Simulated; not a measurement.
All numbers below come from DFT PBE, scalar-relativistic, plane waves, PAW. Settings: cutoff 420 eV, Γ-centred meshes spaced at most about 0.3 Å⁻¹, and about 0.25 Å⁻¹ or finer for metals (2π included), Gaussian smearing. No spin polarisation.

Each guess is relaxed in cell and atoms at zero pressure, on a coarse mesh first where it starts far from rest and then on a converged one. The steps can't lower the symmetry of the start, but it can rise. Energies are static (0 K, no zero-point motion).

Two unrelaxed guesses for AlV₂N₃:

A. (collinear spin from parallel moments)

```xyz
6
Lattice="5.3556 0.0000 0.0000 -2.6778 4.6381 0.0000 0.0000 0.0000 2.9874" Properties=species:S:1:pos:R:3 pbc="T T T"
Al    0.0000    0.0000    0.0000
V     2.6778    1.5460    0.0000
V     0.0000    3.0921    0.0000
N     0.8926    1.5460    1.4937
N    -1.7852    3.0921    1.4937
N     3.5704    0.0000    1.4937
```

B. (collinear spin from parallel moments)

```xyz
12
Lattice="3.2928 0.0000 0.0000 -1.6464 2.8516 0.0000 0.0000 0.0000 15.8060" Properties=species:S:1:pos:R:3 pbc="T T T"
Al    0.0000    1.9011    5.2686
Al    1.6464    0.9505   13.1716
V     0.0000    1.9011    0.0000
V     0.0000    1.9011   10.5374
V     1.6464    0.9505    2.6344
V     1.6464    0.9505    7.9030
N     0.0000    1.9011    2.0021
N     0.0000    1.9011    7.2708
N     0.0000    1.9011   12.5394
N     1.6464    0.9505    4.6364
N     1.6464    0.9505    9.9051
N     1.6464    0.9505   15.1738
```

Question: Do they relax into the same structure? If not, which is lower?

Answer: No. B ends lower, by 227 meV/atom. A: P-62m at 12.4 Å³/atom → P-62m at 8.8 Å³/atom; B: P6_3mc at 12.4 Å³/atom → P6_3/mmc at 10.2 Å³/atom. Counting N atoms around Al and V (those within 1.25 times the shortest such distance or 1.15 times the sum of covalent radii, 1.27 where that leaves under three; a plus sign parts nearer from farther groups), the end of A has Al 6, V 6 and the end of B has Al 5, V 4+1. End of A. Conventional cell: a = 4.806 Å, c = 2.634 Å. Al has 6 N at 2.09 Å, 2 Al at 2.63 Å and 6 V at 2.77 Å; around V lie 6 N at 2.07 Å, 5 V at 2.63–2.77 Å and 3 Al at 2.77 Å; N has 4 V at 2.07 Å and 2 Al at 2.09 Å. End of B. Conventional cell: a = 3.321 Å, c = 12.794 Å. Around Al lie 3 N at 1.92 Å, 2 N at 2.08 Å and 6 V at 2.98 Å; V is surrounded by 4 N at 1.93–2.03 Å, 1 N at 2.29 Å, 3 V at 2.65 Å and 3 Al at 2.98 Å; N on a site of symmetry 3m has 4 V at 1.93–2.03 Å and 1 Al at 2.08 Å; 1 more site not described.

Cells without such a test can be saddle points. Shaken at random and relaxed again, the end of A came back.
